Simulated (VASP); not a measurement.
Runs of VASP 6.6.1 on GdTe. Symmetry: F-43m, No. 216, cubic system. The conventional cell has a = 6.792 Å, b = 6.792 Å, c = 6.792 Å, α = 90.00°, β = 90.00°, γ = 90.00°. Gd (site symmetry -43m) is surrounded by 4 Te at 2.94 Å. Around Te (site symmetry -43m) lie 4 Gd at 2.94 Å. The cell comes from a database or a generator and needn't be the stable form of this composition.

```tsv
level	spin	U	fixed moment (μB)	gap on the mesh (eV)	pressure (GPa)	moment (μB)
PBEsol+U	collinear, ferromagnetic start	Gd f U = 3 eV	-	none	1.3	7.55
PBEsol+U	collinear, ferromagnetic start	Gd f U = 8 eV	-	none	(b)	7.57
PBE+U	collinear, random start	Gd f U = 6 eV	-	none	3.3	7.57
PBE+U	collinear, ferromagnetic start	Gd f U = 6 eV	1	-	(a)	1.00
PBEsol+U	collinear, random start	Gd f U = 3 eV	-	none	1.3	7.55
PBE+U	collinear, ferromagnetic start	Gd f U = 6 eV	-	none	3.4	7.57
PBEsol+U	collinear, ferromagnetic start	Gd f U = 3 eV	4	-	2.4	4.00
PBE+U	off	Gd f U = 6 eV	-	0.48	7.4	-
```

Alike in all rows: task single point; potentials or basis VASP PAW PBE potentials, release 64 (Gd, Te); cell as given; k mesh 5 × 5 × 5; cutoff (eV) 520; smearing gaussian 0.05 eV.

Task: Fill in the values left out.

Result: (a) 7.5; (b) 1.7.

Caveats: spin-orbit coupling is left out, which moves the levels of the heavy elements; a cell with one magnetic atom can't hold antiferromagnetic order, which such compounds often take (some runs); the PAW data sets were made with another functional, which shifts forces and pressure a little (some runs); the moment is held away from its start (some runs); the total moment is fixed, so each spin has its own Fermi level (some runs); an odd mesh through Γ misses points on the zone boundary, where band edges often lie (some runs).

A k mesh can miss the band edges, and the runs leave out spin-orbit coupling on Gd, Te.

A gap of «none» marks a metal or a gap under the smearing width.

Wall-clock times with 2 atoms in the input: PBE+U single point (4 runs), 98 s to 5.5 min each; PBEsol+U single point (4 runs), 2.4 to 7.3 min each. They ran on one MPI rank of Intel Xeon Platinum 8259CL (Skylake/Cascade Lake). Launch command: `mpirun -np 1 vasp_std > vasp.out`. Each time covers all that its run computed. The hosts were shared with other jobs, which can slow a run.
